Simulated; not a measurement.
Band structure of GaN

```
Ga N
1.0
     2.96746    0.00000    0.00000
    -1.48373    2.56989    0.00000
     0.00000    0.00000    5.03274
Ga N
2 2
Direct
  0.00000 0.00000 0.00000
  0.00000 0.00000 0.50000
  0.33333 0.66667 0.25000
  0.66667 0.33333 0.75000
```

Atoms are numbered in the order listed.

The structure comes from a relaxation in the same program, started in the NiAs type, and has space group P6_3/mmc. Whether it is a known phase or the ground state wasn't checked.

Method: DFT, r2SCAN, all-electron LAPW, scalar-relativistic.

Settings: a Γ-centred 12×12×7 k mesh, Fermi–Dirac smearing of 0.08 eV, basis error target 0.5 meV/atom, no spin polarisation.

Points in fractions of the reciprocal vectors of this cell: Γ (0, 0, 0), M (0.5, 0, 0), K (0.333, 0.333, 0), A (0, 0, 0.5), L (0.5, 0, 0.5), H (0.333, 0.333, 0.5). The path joins them by straight lines in the order Γ–M–K–Γ–A–L–H–A–L; legs that retrace an earlier one aren't tabulated. Energies are in eV from the top of the valence band.

Problem. Metal or insulator at this level of theory?

Solution. An insulator or semiconductor: gap 1.91 eV, indirect from the line Γ–M (0.5, 0, 0) to K (0.333, 0.333, 0).

Problem. Tabulate bands 26 to 31, counted from the lowest band of the run, along the path.

Solution. 
| k (1/Å) | point | band 26 | band 27 | band 28 | band 29 | band 30 | band 31 |
| --- | --- | --- | --- | --- | --- | --- | --- |
| 0.00 | Γ | -0.56 | -0.13 | -0.13 | 2.15 | 5.19 | 10.19 |
| 0.17 |  | -0.79 | -0.50 | -0.05 | 2.73 | 5.63 | 9.84 |
| 0.35 |  | -1.24 | -0.87 | 0.00 | 3.75 | 6.51 | 8.79 |
| 0.52 |  | -1.74 | -0.87 | -0.03 | 4.69 | 6.96 | 7.30 |
| 0.70 |  | -2.22 | -1.06 | -0.10 | 5.34 | 5.88 | 6.62 |
| 0.87 |  | -2.61 | -1.57 | -0.19 | 4.86 | 5.62 | 6.17 |
| 1.05 |  | -2.86 | -2.31 | -0.24 | 4.34 | 5.65 | 5.87 |
| 1.22 | M | -2.95 | -2.77 | -0.27 | 4.19 | 5.62 | 5.78 |
| 1.32 |  | -3.04 | -2.77 | -0.45 | 4.08 | 5.82 | 5.93 |
| 1.42 |  | -3.29 | -2.76 | -0.94 | 3.76 | 6.34 | 6.35 |
| 1.52 |  | -3.59 | -2.75 | -1.60 | 3.30 | 6.90 | 7.08 |
| 1.63 |  | -3.87 | -2.78 | -2.31 | 2.80 | 7.48 | 7.89 |
| 1.73 |  | -4.04 | -3.02 | -2.88 | 2.34 | 7.95 | 8.69 |
| 1.83 |  | -3.84 | -3.63 | -3.09 | 2.02 | 8.23 | 9.44 |
| 1.93 | K | -4.00 | -3.44 | -3.44 | 1.91 | 8.32 | 9.91 |
| 2.13 |  | -3.54 | -3.52 | -2.58 | 2.32 | 8.05 | 9.18 |
| 2.33 |  | -2.82 | -2.62 | -1.77 | 3.38 | 7.35 | 8.55 |
| 2.53 |  | -1.98 | -1.76 | -1.18 | 4.87 | 6.39 | 8.32 |
| 2.73 |  | -1.16 | -1.07 | -0.90 | 5.30 | 6.62 | 8.03 |
| 2.94 |  | -0.86 | -0.62 | -0.53 | 4.11 | 6.90 | 8.38 |
| 3.14 |  | -0.91 | -0.35 | -0.17 | 2.88 | 5.76 | 9.72 |
| 3.34 | Γ | -0.56 | -0.13 | -0.13 | 2.15 | 5.19 | 10.19 |
| 3.43 |  | -0.56 | -0.13 | -0.13 | 2.32 | 5.21 | 10.16 |
| 3.52 |  | -0.54 | -0.14 | -0.14 | 2.72 | 5.23 | 10.08 |
| 3.61 |  | -0.50 | -0.16 | -0.16 | 3.22 | 5.26 | 9.98 |
| 3.70 |  | -0.46 | -0.19 | -0.19 | 3.73 | 5.28 | 9.88 |
| 3.79 |  | -0.41 | -0.22 | -0.22 | 4.20 | 5.25 | 9.84 |
| 3.87 |  | -0.36 | -0.27 | -0.27 | 4.61 | 5.13 | 9.89 |
| 3.96 | A | -0.31 | -0.31 | -0.31 | 4.92 | 4.92 | 10.07 |
| 4.14 |  | -0.74 | -0.40 | -0.40 | 5.22 | 5.22 | 9.92 |
| 4.31 |  | -1.70 | -0.63 | -0.63 | 5.68 | 5.68 | 9.66 |
| 4.49 |  | -2.61 | -0.94 | -0.94 | 5.62 | 5.62 | 9.69 |
| 4.66 |  | -2.92 | -1.26 | -1.26 | 5.03 | 5.03 | 9.58 |
| 4.84 |  | -2.71 | -1.54 | -1.54 | 4.33 | 4.33 | 9.15 |
| 5.01 |  | -2.40 | -1.72 | -1.72 | 3.78 | 3.78 | 8.79 |
| 5.19 | L | -2.27 | -1.78 | -1.78 | 3.57 | 3.57 | 8.65 |
| 5.29 |  | -2.58 | -1.60 | -1.60 | 3.67 | 3.67 | 8.74 |
| 5.39 |  | -3.15 | -1.37 | -1.37 | 3.94 | 3.94 | 8.92 |
| 5.49 |  | -3.81 | -1.18 | -1.18 | 4.32 | 4.32 | 8.82 |
| 5.59 |  | -4.49 | -1.03 | -1.03 | 4.74 | 4.74 | 8.18 |
| 5.69 |  | -5.12 | -0.91 | -0.91 | 5.20 | 5.20 | 7.45 |
| 5.79 |  | -5.61 | -0.83 | -0.83 | 5.66 | 5.66 | 6.78 |
| 5.89 | H | -5.80 | -0.79 | -0.79 | 6.01 | 6.01 | 6.35 |
| 6.09 |  | -5.27 | -0.94 | -0.94 | 5.46 | 5.46 | 7.23 |
| 6.30 |  | -4.36 | -1.33 | -1.33 | 5.34 | 5.34 | 8.23 |
| 6.50 |  | -3.53 | -1.59 | -1.59 | 5.56 | 5.56 | 9.09 |
| 6.70 |  | -2.91 | -1.31 | -1.31 | 5.84 | 5.84 | 9.86 |
| 6.90 |  | -1.98 | -0.79 | -0.79 | 5.83 | 5.83 | 9.62 |
| 7.10 |  | -0.86 | -0.43 | -0.43 | 5.31 | 5.31 | 9.88 |
| 7.30 | A | -0.31 | -0.31 | -0.31 | 4.92 | 4.92 | 10.07 |

Cost: the run behind this (4 atoms in its input) needed 85 s on one thread of AMD EPYC 7R43 (Zen 3), with a peak memory of 0.75 GiB. Launch command: `dft run input.yaml --threads 1 --pin off --max-ram 3072MiB --backend cpu --events-out ev --progress --plain --runs-dir out`. The host was shared, and the program was a development build.
